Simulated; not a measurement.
# CdGa2Se4 (element-swapped structure): how the settings move a single-point run

Question: which choices in the input matter for CdGa2Se4 (element-swapped structure)?

Computed with an electronic-structure code (reference: DFT r2SCAN, plane waves, PAW, scalar-relativistic, no spin polarisation, unless a step's input says otherwise).

### Step 1. The system as given

The structure is tetragonal, space group I-4 (No. 82). The conventional cell has a = 5.773 Å, b = 5.773 Å, c = 10.889 Å, α = 90.00°, β = 90.00°, γ = 90.00°. Ga (site symmetry -4) has 4 Se at 2.45 Å as nearest neighbours. Se (site symmetry 1) is surrounded by 2 Ga at 2.45 Å and 1 Cd at 2.45 Å. Cd (site symmetry -4) is surrounded by 4 Se at 2.45 Å.

Structure file:

```
CELL_PARAMETERS angstrom
0.00000 5.77280 0.00000
5.77280 0.00000 0.00000
2.88640 2.88640 -5.44452
ATOMIC_POSITIONS crystal
Ga 0.75000 0.25000 0.50000
Se 0.37500 0.37500 0.75000
Se 0.62500 0.12500 0.25000
Se 0.87500 0.87500 0.75000
Se 0.12500 0.62500 0.25000
Ga 0.50000 0.50000 0.00000
Cd 0.00000 0.00000 0.00000
```

### Step 2. Baseline

input.yaml

```yaml
crystal:
  lattice:
    - [0.0, 5.772803, 0.0]
    - [5.772803, 0.0, 0.0]
    - [2.886401, 2.886401, -5.444516]
  atoms:
    - { symbol: Ga, position: [0.75, 0.25, 0.5] }
    - { symbol: Se, position: [0.375, 0.375, 0.75] }
    - { symbol: Se, position: [0.625, 0.125, 0.25] }
    - { symbol: Se, position: [0.875, 0.875, 0.75] }
    - { symbol: Se, position: [0.125, 0.625, 0.25] }
    - { symbol: Ga, position: [0.5, 0.5, 0.0] }
    - { symbol: Cd, position: [0.0, 0.0, 0.0] }
  symmetry: { tolerance: 0.0003 }
kpoints:
  mp_grid: { grid: [4, 4, 4], shift: [0, 0, 0] }
magnetization:
  spin_polarized: false
scf:
  occupations: { method: fermi_dirac }
hamiltonian:
  pseudopotentials: { kind: paw }
  xc: r2scan
basis:
  ecutwfc: 500
output:
  forces: true
  stress: true
  eigenvalues: true
```

The run is started by

```sh
$ dft run input.yaml --threads 1 --pin off --max-ram 2560MiB --backend cpu --events-out ev --progress --plain --runs-dir out
```

What it wrote (excerpt; [...] marks lines left out):

```text
Warning: RAYON_NUM_THREADS=1 ignored (pool sized by the plan → 1); use --threads N
[...]
Pseudopotentials: kind: paw
Pseudopotential: Ga, paw, valence charge 13, recommended cutoff 500 eV (meta_gga), Ga.paw
Pseudopotential: Se, paw, valence charge 16, recommended cutoff 500 eV (meta_gga), Se.paw
Pseudopotential: Cd, paw, valence charge 20, recommended cutoff 500 eV (meta_gga), Cd.paw
Functional definition: r2SCAN
[...]
Crystal: 7 atoms, lattice volume = 181.440 Å³
Basis set: ecut = 500 eV, 4659 PW (Γ), exchange–correlation on 180×180×200 points (64 copies of the dense FFT grid, shifted against one another)
Bands: 66, of which v1, the nominal top of the filled ones, is band 55 counted from 1 (54 counted from 0)
Symmetry: 4 space group operations
Space group: I-4 (ITA 82), of the structure as read, at distance tolerance 1.7e-3 Å
k-points: 14 of 64 (time reversal used)
[...]
SCF iter   1: F=—  HF=-37765.660977 eV  |F-HF|=—  |Δ(HF+E_count)|=         —  Δρ=6.83e-3  dr2=4.53e-2  dr2_τ=3.08e-2  ethr=1.77e-3  ⟨swp⟩=6.1  Hψ=3205  notcnv=0  defer=12
[...]
SCF iter   8: F=-37765.690387 eV  HF=-37765.690387 eV  |F-HF|=1.21e-8  |Δ(HF+E_count)|=   1.54e-9  Δρ=3.22e-6  dr2=1.67e-8  dr2_τ=3.46e-10  ethr=9.09e-11  ⟨swp⟩=7.7  Hψ=3663  notcnv=0
[...]
SCF converged after 8 iterations
Free energy (F): -37765.690387 eV
[...]
E sigma→0 (E₀):  -37765.690372 eV
Entropy (-TS):   -0.000031 eV (-0.004 meV/atom)
Fermi energy:    7.392166 eV
[...]
--- Forces (eV/Å), atoms counted from 1 ---
  atom   1  Ga     0.00000000     0.00000000     0.00000000
  atom   2  Se     1.17227890     1.29703185     1.30981961
  atom   3  Se     1.29703173    -1.17227890    -1.30981972
  atom   4  Se    -1.17227878    -1.29703173     1.30981983
  atom   5  Se    -1.29703185     1.17227878    -1.30981971
  atom   6  Ga     0.00000000     0.00000000     0.00000000
  atom   7  Cd     0.00000000     0.00000000     0.00000000
[...]
--- Stress (GPa, compression-positive) ---
        2.930487       0.000001       0.000000
       -0.000001       2.930487       0.000000
        0.000000       0.000000       3.461418
  P = ⅓ Tr σ = 3.1075 GPa (31.075 kbar)
--- Band table (eV; the first three rows and the last of 14) ---
[...]
```

Run time: 16 s. Hardware: 1 thread of an x86-64 CPU, shared host; peak memory 0.93 GiB.

### Step 3. Changing settings: mp_grid.grid [5, 5, 5], lower_state_search light, accuracy medium

input.yaml: that of step 2 with these lines changed.

```diff
@@ -15,3 +15,3 @@
 kpoints:
-  mp_grid: { grid: [4, 4, 4], shift: [0, 0, 0] }
+  mp_grid: { grid: [5, 5, 5], shift: [0, 0, 0] }
 magnetization:
@@ -20,2 +20,3 @@
   occupations: { method: fermi_dirac }
+  lower_state_search: light
 hamiltonian:
@@ -29 +30,2 @@
   eigenvalues: true
+accuracy: medium
```

The run is started by

```sh
$ dft run input.yaml --threads 1 --pin off --max-ram 2560MiB --backend cpu --events-out ev --progress --plain --runs-dir out
```

What it wrote (excerpt; [...] marks lines left out):

```text
Warning: RAYON_NUM_THREADS=1 ignored (pool sized by the plan → 1); use --threads N
[...]
Pseudopotentials: kind: paw
Pseudopotential: Ga, paw, valence charge 13, recommended cutoff 500 eV (meta_gga), Ga.paw
Pseudopotential: Se, paw, valence charge 16, recommended cutoff 500 eV (meta_gga), Se.paw
Pseudopotential: Cd, paw, valence charge 20, recommended cutoff 500 eV (meta_gga), Cd.paw
Functional definition: r2SCAN
[...]
Crystal: 7 atoms, lattice volume = 181.440 Å³
Basis set: ecut = 500 eV, 4659 PW (Γ), exchange–correlation on 180×180×200 points (64 copies of the dense FFT grid, shifted against one another)
Bands: 66, of which v1, the nominal top of the filled ones, is band 55 counted from 1 (54 counted from 0)
Symmetry: 4 space group operations
Space group: I-4 (ITA 82), of the structure as read, at distance tolerance 1.7e-3 Å
k-points: 21 of 125 (time reversal used)
[...]
SCF iter   8: F=-37765.692076 eV  HF=-37765.692076 eV  |F-HF|=1.20e-8  |Δ(HF+E_count)|=   1.03e-9  Δρ=3.22e-6  dr2=1.66e-8  dr2_τ=3.46e-10  ethr=9.09e-11  ⟨swp⟩=8.3  Hψ=5623  notcnv=0
[...]
SCF converged after 8 iterations
Free energy (F): -37765.692076 eV
[...]
E sigma→0 (E₀):  -37765.692065 eV
Entropy (-TS):   -0.000021 eV (-0.003 meV/atom)
Fermi energy:    7.420548 eV
[...]
--- Forces (eV/Å), atoms counted from 1 ---
  atom   1  Ga     0.00000000     0.00000000     0.00000000
  atom   2  Se     1.17189772     1.29601435     1.30966423
  atom   3  Se     1.29601423    -1.17189772    -1.30966435
  atom   4  Se    -1.17189760    -1.29601423     1.30966446
  atom   5  Se    -1.29601435     1.17189760    -1.30966434
  atom   6  Ga     0.00000000     0.00000000     0.00000000
  atom   7  Cd     0.00000000     0.00000000     0.00000000
[...]
--- Stress (GPa, compression-positive) ---
        2.930096       0.000001       0.000000
       -0.000001       2.930096       0.000000
        0.000000       0.000000       3.460786
  P = ⅓ Tr σ = 3.1070 GPa (31.070 kbar)
--- Band table (eV; the first three rows and the last of 21) ---
[...]
```

It took 23 s on 1 thread of an x86-64 CPU, shared host; peak memory 0.94 GiB.

Changing the k-point mesh, search for lower states and accuracy level hardly moves the energy: -0.2 meV/atom. Cost: 23 s against 16 s.

### Step 4. Changing settings: pseudopotentials.kind nc, pseudopotentials.accuracy standard

input.yaml: that of step 2 with these lines changed.

```diff
@@ -21,3 +21,3 @@
 hamiltonian:
-  pseudopotentials: { kind: paw }
+  pseudopotentials: { kind: nc, accuracy: standard }
   xc: r2scan
```

The run is started by

```sh
$ dft run input.yaml --threads 1 --pin off --max-ram 2560MiB --backend cpu --events-out ev --progress --plain --runs-dir out
```

What it wrote:

```text
Warning: basis.ecutwfc = 500 eV is below the records' recommended 1387.780699 eV, and the density's cutoff is lower with it unless basis.ecutrho_ratio is high enough to keep the records' density cutoff: compare with a run at a higher cutoff
Warning: hamiltonian.xc reads the kinetic-energy density τ on the library's norm-conserving files, and those of Ga, Se, Cd were made for PBE. This build holds files of Ga, Se, Cd that were made for r²SCAN, which a deck under this functional can read where it names no table (hamiltonian.pseudopotentials.accuracy or source), types no xc_functional and has no exact exchange, max_exx_coeff or level of output.embedding that keeps them out. To compare such runs, type hamiltonian.pseudopotentials: {kind: paw, frozen_core: stored} on both or, where PAW refuses one, {kind: nc, accuracy: standard}
Warning: RAYON_NUM_THREADS=1 ignored (pool sized by the plan → 1); use --threads N
Engine: dft, x86_64-unknown-linux-gnu
Pseudopotentials: kind: nc
Pseudopotential: Ga, nc, valence charge 13, recommended cutoff 1088.45545 eV (normal), Ga.nc.paw (PseudoDojo's, or run here from an input of PseudoDojo's; its table is named by hamiltonian.pseudopotentials.accuracy)
Pseudopotential: Se, nc, valence charge 16, recommended cutoff 1170.089609 eV (normal), Se.nc.paw (PseudoDojo's, or run here from an input of PseudoDojo's; its table is named by hamiltonian.pseudopotentials.accuracy)
Pseudopotential: Cd, nc, valence charge 20, recommended cutoff 1387.780699 eV (normal), Cd.nc.paw (PseudoDojo's, or run here from an input of PseudoDojo's; its table is named by hamiltonian.pseudopotentials.accuracy)
Functional definition: r2SCAN
  parameter k0 = 0.174
  parameter k1 = 0.065
  parameter a1 = 4.9479
  exchange = r2scan_x(k0 = k0, k1 = k1, a1 = a1)
  correlation = r2scan_c
Crystal: 7 atoms, lattice volume = 181.440 Å³
Basis set: ecut = 500 eV, 4659 PW (Γ), exchange–correlation on 180×180×200 points (64 copies of the dense FFT grid, shifted against one another)
Bands: 66, of which v1, the nominal top of the filled ones, is band 55 counted from 1 (54 counted from 0)
Symmetry: 4 space group operations
Space group: I-4 (ITA 82), of the structure as read, at distance tolerance 1.7e-3 Å
k-points: 14 of 64 (time reversal used)
Non-local potential: Ga, projectors of the file, l = 0: 2, l = 1: 2, l = 2: 2
Non-local potential: Se, projectors of the file, l = 0: 2, l = 1: 2, l = 2: 2
Non-local potential: Cd, projectors of the file, l = 0: 2, l = 1: 2, l = 2: 2
Initial density: superposition of atomic densities (chi_scale 0.1, normalization cell, long waves kept (reshape's long-wave potential 0.03 eV rms))
Initial wavefunctions: pseudopotential atomic-orbital guess
Functional: x = r2scan, c = r2scan; τ floored in thin density (d = 2e-4 eV/Å³)
SCF iter   1: F=—  HF=-21893.925494 eV  |F-HF|=—  |Δ(HF+E_count)|=         —  Δρ=5.03e-1  dr2=1.02e2  dr2_τ=2.60e3  ethr=3.10e-3  ⟨swp⟩=6.1  Hψ=4407  notcnv=0
preconditioner: auto → Resta (q_TF=auto, 2.510 Å⁻¹)  ε∞=3.7  [insulator: Δε(μ)=0.865 eV  Ē_g=13.250 eV  σ=0.100 eV  W_gap=0.97  n_scr=60 (ndim 8)  ℏωp=21.7 eV  f_vac=0.093  D(μ)=0.01/eV (n_scr^D=0)  ε∞_Penn≈3.7]
SCF iter   2: F=—  HF=-21850.103359 eV  |F-HF|=—  |Δ(HF+E_count)|=    4.38e1  Δρ=2.44e-1  dr2=2.17e1  dr2_τ=4.92e1  ethr=3.10e-3  ⟨swp⟩=3.3  Hψ=2200  notcnv=0  defer=32
SCF iter   3: F=—  HF=-21838.731170 eV  |F-HF|=—  |Δ(HF+E_count)|=    1.14e1  Δρ=1.72e-2  dr2=2.06e-1  dr2_τ=1.58e0  ethr=3.10e-3  ⟨swp⟩=3.0  Hψ=1849  notcnv=0  defer=18
automatic band count: iteration 3 solves 65 bands in place of 66: the levels show a gap, and the empty bands left out lie too high to hold charge; the band table lists the bands solved (type scf.n_extra_bands for more)
SCF iter   4: F=—  HF=-21838.704924 eV  |F-HF|=—  |Δ(HF+E_count)|=   2.62e-2  Δρ=2.48e-3  dr2=1.15e-2  dr2_τ=1.13e-1  ethr=1.88e-4  ⟨swp⟩=2.0  Hψ=1811  notcnv=0  defer=23
SCF iter   5: F=—  HF=-21838.703126 eV  |F-HF|=—  |Δ(HF+E_count)|=   1.80e-3  Δρ=7.84e-4  dr2=1.35e-3  dr2_τ=1.35e-3  ethr=1.05e-5  ⟨swp⟩=2.0  Hψ=1178  notcnv=0  defer=23
SCF iter   6: F=—  HF=-21838.703246 eV  |F-HF|=—  |Δ(HF+E_count)|=   1.20e-4  Δρ=3.00e-4  dr2=9.93e-5  dr2_τ=9.57e-4  ethr=1.23e-6  ⟨swp⟩=2.0  Hψ=1649  notcnv=0  defer=11
automatic band count: iteration 6 solves 64 bands in place of 65: the levels show a gap, and the empty bands left out lie too high to hold charge; the band table lists the bands solved (type scf.n_extra_bands for more)
SCF iter   7: F=—  HF=-21838.702724 eV  |F-HF|=—  |Δ(HF+E_count)|=   5.22e-4  Δρ=9.32e-5  dr2=9.79e-6  dr2_τ=6.96e-5  ethr=9.03e-8  ⟨swp⟩=2.0  Hψ=1635  notcnv=0  defer=11
SCF iter   8: F=—  HF=-21838.702726 eV  |F-HF|=—  |Δ(HF+E_count)|=   1.85e-6  Δρ=1.34e-5  dr2=1.87e-7  dr2_τ=1.73e-6  ethr=8.90e-9  ⟨swp⟩=2.1  Hψ=1642  notcnv=0  defer=11
SCF iter   9: F=-21838.702726 eV  HF=-21838.702726 eV  |F-HF|=3.53e-9  |Δ(HF+E_count)|=   1.26e-7  Δρ=3.42e-6  dr2=1.59e-8  dr2_τ=5.08e-8  ethr=9.09e-11  ⟨swp⟩=10.3  Hψ=4113  notcnv=0
SCF 1 converged in 9 iterations: F = -21838.702726 eV  dr2 = 1.59e-8
SCF converged after 9 iterations
Free energy (F): -21838.702726 eV
Harris-Foulkes:  -21838.702726 eV  (|F-HF|=3.53e-9)
Internal energy: -21838.702301 eV  (E = F + TS)
E sigma→0 (E₀):  -21838.702514 eV
Entropy (-TS):   -0.000425 eV (-0.061 meV/atom)
Fermi energy:    7.530329 eV
--- Per-component energies (eV) ---
  E_band       = -2277.074223
  E_kinetic    = 12209.770567
  E_local      = -19022.776093  (includes V_loc(G=0)·N_el)
  E_nonlocal   = -6343.796233
  E_hartree    = 7000.491234
  E_xc         = -4504.644326
  E_vxc        = -3428.404585  (∫ρ·V_xc dr)
  E_vtau       = 307.152832  (kinetic-family band-sum trace: ∫τ·v_τ [+ j·A + Jᵃ·Aᵃ] dr)
  E_ewald      = -11177.747450
  E_smearing   = -0.000425  (= −TS)
  E_closure    = 0.000000  (closes the sum)
  Σ components = -21838.702726   (vs F -21838.702726, Δ=0.00e0)
--- Forces (eV/Å), atoms counted from 1 ---
  atom   1  Ga     0.00000000     0.00000000     0.00000000
  atom   2  Se     1.02472639     1.34382155     1.15620888
  atom   3  Se     1.34382144    -1.02472639    -1.15620901
  atom   4  Se    -1.02472628    -1.34382144     1.15620910
  atom   5  Se    -1.34382155     1.02472628    -1.15620898
  atom   6  Ga     0.00000000     0.00000000     0.00000000
  atom   7  Cd     0.00000000    -0.00000000     0.00000000
  max |Σ_I F_I| component: 5.00e-16 eV/Å
--- Stress (GPa, compression-positive) ---
       -1.158131       0.000000       0.000000
       -0.000000      -1.158131       0.000000
        0.000000       0.000000       1.182908
  P = ⅓ Tr σ = -0.3778 GPa (-3.778 kbar)
--- Band table (eV; the first three rows and the last of 14) ---
  k-point 0: bands = ["-97.7228", "-62.3743", "-62.3323", "-62.3323", "-40.6642", "-40.0908", "-39.9640", "-39.8153", "-39.7172", "-39.7172", "-39.5217", "-39.5217", "-39.3673", "-39.3611", "-39.3611", "-39.3389", "-39.3018", "-39.2529", "-39.2053", "-39.1426", "-39.1426", "-39.1074", "-38.6309", "-38.6309", "-9.5105", "-9.4072", "-9.3698", "-9.3698", "-9.3186", "-9.2368", "-9.1666", "-9.1666", "-9.1104", "-9.0869", "-7.4108", "-6.2716", "-6.2716", "-6.1833", "-1.2565", "-1.2438", "-1.1694", "-1.1694", "-1.1600", "0.2481", "1.3310", "3.7346", "3.7346", "3.7432", "4.1366", "4.3931", "4.9838", "4.9838", "6.7591", "6.7591", "6.9146", "8.0002", "10.0261", "10.2803", "12.5201", "12.5201", "12.8836", "13.2193", "13.3949", "13.3949"]
  k-point 1: bands = ["-97.5810", "-62.3726", "-62.3313", "-62.3313", "-39.9878", "-39.6829", "-39.6829", "-39.6406", "-39.4171", "-39.3090", "-39.3028", "-39.2186", "-39.2186", "-39.1737", "-39.1290", "-39.0750", "-39.0629", "-38.9920", "-38.8996", "-38.8996", "-38.7382", "-38.7382", "-38.6694", "-38.6694", "-9.3471", "-9.2295", "-9.2043", "-9.2043", "-9.1974", "-9.0751", "-9.0456", "-8.9839", "-8.9839", "-8.8920", "-7.2462", "-6.3688", "-6.2617", "-6.2617", "-1.3088", "-1.1741", "-1.1261", "-1.1261", "-1.1126", "0.5108", "1.2467", "3.7608", "3.9670", "3.9670", "4.1223", "4.8731", "5.1081", "5.1081", "5.9797", "6.4648", "6.4648", "8.9893", "9.8201", "10.6198", "11.3013", "11.3013", "11.8489", "13.1244", "14.1408", "14.1408"]
  k-point 2: bands = ["-97.4429", "-62.3730", "-62.3299", "-62.3299", "-39.4456", "-39.4310", "-39.2969", "-39.2969", "-39.1834", "-39.1249", "-39.0756", "-39.0488", "-39.0018", "-38.9072", "-38.8631", "-38.8631", "-38.8308", "-38.8288", "-38.6195", "-38.6195", "-38.5344", "-38.5344", "-38.3580", "-38.3580", "-9.0599", "-9.0498", "-9.0498", "-9.0349", "-8.9994", "-8.9639", "-8.9593", "-8.8758", "-8.8143", "-8.8143", "-6.8540", "-6.7832", "-6.2506", "-6.2506", "-1.3221", "-1.1233", "-1.0909", "-1.0909", "-1.0838", "0.6727", "1.2813", "3.5894", "4.2725", "4.2725", "4.4526", "5.1926", "5.1979", "5.1979", "5.4700", "6.1758", "6.1758", "9.4221", "9.4781", "10.5131", "10.5131", "10.9365", "11.8357", "12.6926", "14.7789", "14.9978"]
  k-point 13: bands = ["-97.5210", "-62.3751", "-62.3293", "-62.3293", "-39.4355", "-39.4302", "-39.4070", "-39.3530", "-39.3357", "-39.3349", "-39.2611", "-39.2609", "-39.2352", "-39.2335", "-39.2030", "-39.1789", "-38.7943", "-38.7921", "-38.7148", "-38.7124", "-38.5933", "-38.5670", "-38.5279", "-38.5192", "-9.2885", "-9.2650", "-9.2216", "-9.1673", "-9.0851", "-9.0434", "-8.9820", "-8.9595", "-8.7378", "-8.6680", "-6.7358", "-6.7194", "-6.3554", "-6.3507", "-1.2818", "-1.1813", "-1.1568", "-1.1247", "-0.9557", "0.6940", "0.8460", "2.2852", "3.5246", "4.8794", "5.0796", "5.1486", "5.2295", "5.7328", "5.7863", "6.3593", "6.4999", "8.9154", "9.3562", "11.0106", "12.4280", "12.9347", "13.2907", "13.3299", "13.5619", "14.5728"]
```

It took 15 s on 1 thread of an x86-64 CPU, shared host; peak memory 0.73 GiB.

Total energies don't compare across a change of potentials; the pressure goes from 3.1 to -0.4 GPa, the gap on the mesh goes from 1.66 to 1.09 eV and the largest force goes from 2.18 to 2.05 eV/Å. The cutoff is far under what these potentials recommend, so these values carry a basis error that can be large.

(Continued in part 2 of 2.)
